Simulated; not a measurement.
Theory: DFT PBE, scalar-relativistic, plane waves, PAW. All cells share a 420 eV cutoff and Γ-centred k meshes spaced about 0.3 Å⁻¹ or finer (0.25 for metals, 2π included). No spin polarisation.

These are static total energies at zero pressure.

Compare these two cells of Na3GeBH2, each relaxed at this level.

1.

Space group P-3m1 (No. 164). a = 6.620 Å, b = 6.620 Å, c = 3.656 Å, α = 90.00°, β = 90.00°, γ = 120.00°
```
atom  site  symmetry       x       y       z
  Na    3f     .2/m. 0.5000  0.0000  0.5000
  Ge    1b      -3m. 0.0000  0.0000  0.5000
   B    1a      -3m. 0.0000  0.0000  0.0000
   H    2d       3m. 0.3333  0.6667  0.8543
```

2.

Space group Cm (No. 8). a = 8.188 Å, b = 7.300 Å, c = 5.126 Å, α = 90.00°, β = 128.02°, γ = 90.00°
```csv
atom,site,symmetry,x,y,z
Na,4b,1,0.2353,0.7197,0.8861
Na,2a,m,0.8009,0.5000,0.4474
Ge,2a,m,0.0837,0.5000,0.2251
B,2a,m,0.3891,0.5000,0.5946
H,2a,m,0.4718,0.5000,0.8961
H,2a,m,0.5270,0.5000,0.5625
```

Question: Which is lower in energy, and by how much?

Answer: Cell 2 is lower, by 280 meV/atom. Cell 1 has space group P-3m1 (No. 164), 19.8 Å³/atom and a gap of 0.04 eV on its mesh; cell 2 has space group Cm (No. 8), 17.2 Å³/atom and no gap. Counting B, Ge or Na atoms around H (for each partner element, those within 1.25 times its shortest distance or 1.15 times the sum of covalent radii, where it is the nearest in units of that sum or under 1.3; a plus sign parts groups by distance over the sum of covalent radii; a slash parts the counts of unlike sites), cell 1 has H 3 and cell 2 has H 1+3/1+3+2. The denser one is the lower, and pressure would at first widen the difference. Both come from trial cells of a structure search.

The zero gap of Cm may come from the functional, which often closes small gaps, or the cell may be a true semimetal. With hydrogen, zero-point motion can shift such differences by 10 meV/atom or more. Small gaps are read on the mesh alone, and bands can cross between its points. Cell 2 has imaginary phonons (to 54i cm⁻¹ on its k mesh, which matters in a metal), so it may be a saddle point. A kick in its own cell came back all the same. Other cells relaxed within their symmetry can be saddle points.

Wall-clock times, where recorded: PBE cell relaxation (2 runs, 7 atoms), 66 s to 4.1 min each on one thread; PBE phonon run, 32 min on 3 threads. They ran on Intel Xeon at 2.7 GHz. Launch command of the longest: `dft run input.yaml --threads 3 --pin off --max-ram 7680MiB --backend cpu --events-out ev --progress --plain --runs-dir out`. Each time covers all that its run computed. The hosts were shared with other jobs. The program was a development build.
